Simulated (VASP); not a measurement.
**AlP in VASP 6.6.1, relaxation**

INCAR

```
LASPH = .TRUE.
NELM = 93
EDIFF = 1E-7
LREAL = .FALSE.
NBANDS = 11
LCHARG = .FALSE.
EDIFFG = -5E-3
NSW = 40
LWAVE = .FALSE.
ISIF = 3
SIGMA = 0.02
PREC = Accurate
ENCUT = 600
IBRION = 2
ISMEAR = -1
IVDW = 12
GGA = AM
```

KPOINTS

```
KPOINTS created by Atomic Simulation Environment
0
Gamma
8 8 8
0 0 0
```

POSCAR

```
Al P
 1.0000000000000000
     0.0000000000000000    2.7537906549114881    2.7537906549114881
     2.7537906549114881   -0.0000000000000000    2.7537906549114881
     2.7537906549114881    2.7537906549114881    0.0000000000000000
 Al  P
   1   1
Cartesian
  0.0000000000000000  0.0000000000000000 -0.0000000000000000
  1.3768953274557441  1.3768953274557441  1.3768953274557441
```

The recommended PBE PAW datasets give the neutral cell 8 valence electrons.

Command

```
mpirun -np 1 vasp_std
```

Problem. How does this run end, and what does it give?

Solution. VASP stopped before the first electronic step.

Standard output (part)

```
POSCAR found type information on POSCAR AlP
 POSCAR found :  2 types and       2 ions
|     EEEEEEE  RRRRRR   RRRRRR   OOOOOOO  RRRRRR      ###     ###     ###     |
|     E        R     R  R     R  O     O  R     R     ###     ###     ###     |
|     E        R     R  R     R  O     O  R     R     ###     ###     ###     |
|     EEEEE    RRRRRR   RRRRRR   O     O  RRRRRR       #       #       #      |
|     E        R    R   R    R   O     O  R    R      ###     ###     ###     |
|     EEEEEEE  R     R  R     R  OOOOOOO  R     R     ###     ###     ###     |
|     Unsupported xc functional, please specify VDW_S6, VDW_S8, VDW_A1        |
|     and VDW_A2 in the INCAR file.                                           |
|       ---->  I REFUSE TO CONTINUE WITH THIS SICK JOB ... BYE!!! <----       |
```

Time and hardware: the VASP run behind this (2 atoms in its input) lasted 0.9 s of wall time on one MPI rank of Intel Xeon Platinum 8488C. The host was shared with other jobs.
